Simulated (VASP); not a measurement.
# CsAu: single point with PBE

Crystal: CsAu.

```
CELL_PARAMETERS angstrom
4.40187 0.00000 0.00000
0.00000 4.40187 0.00000
0.00000 0.00000 4.40187
ATOMIC_POSITIONS crystal
Cs 0.00000 0.00000 0.00000
Au 0.50000 0.50000 0.50000
```

The cell was built by a generator and needn't be a form met in nature.

* Program: VASP 6.6.1
* Task: single point
* Functional: PBE
* Potentials or basis: VASP PAW PBE potentials, release 64 (Cs_sv, Au)
* Cutoff: 520 eV
* k mesh: 6 × 6 × 6
* Occupations: fermi-dirac, width 0.05 eV
* Spin: no spin polarisation

- Pressure: -0.2 GPa
- Band gap on the k mesh: 1.10 eV, indirect (least direct gap 1.82 eV)

Levels at points of the mesh, in eV from the valence-band top:
| k point | band 7 | band 8 | band 9 | band 10 | band 11 | band 12 | band 13 | band 14 |
| --- | --- | --- | --- | --- | --- | --- | --- | --- |
| (0.00, 0.00, 0.00) | -2.22 | -1.90 | -1.90 | -1.90 | 4.05 | 4.05 | 6.30 | 6.30 |
| (0.50, 0.00, 0.00) | -1.90 | -1.90 | -1.87 | -0.91 | 1.10 | 4.10 | 4.48 | 4.48 |
| (0.50, 0.50, 0.00) | -2.03 | -2.03 | -1.71 | -1.03 | 3.44 | 3.44 | 4.37 | 6.51 |
| (0.50, 0.50, 0.50) | -1.92 | -1.71 | -1.71 | 0.00 | 1.82 | 1.82 | 1.82 | 8.56 |

Wall time 19 s on 1 thread of AMD EPYC 9R45 (Zen 5), on a shared host, peak memory 0.18 GiB.

Caveat: spin-orbit coupling is left out, which moves the levels of the heavy elements. Expect the measured gap to be larger: semilocal functionals such as PBE lack the derivative discontinuity.
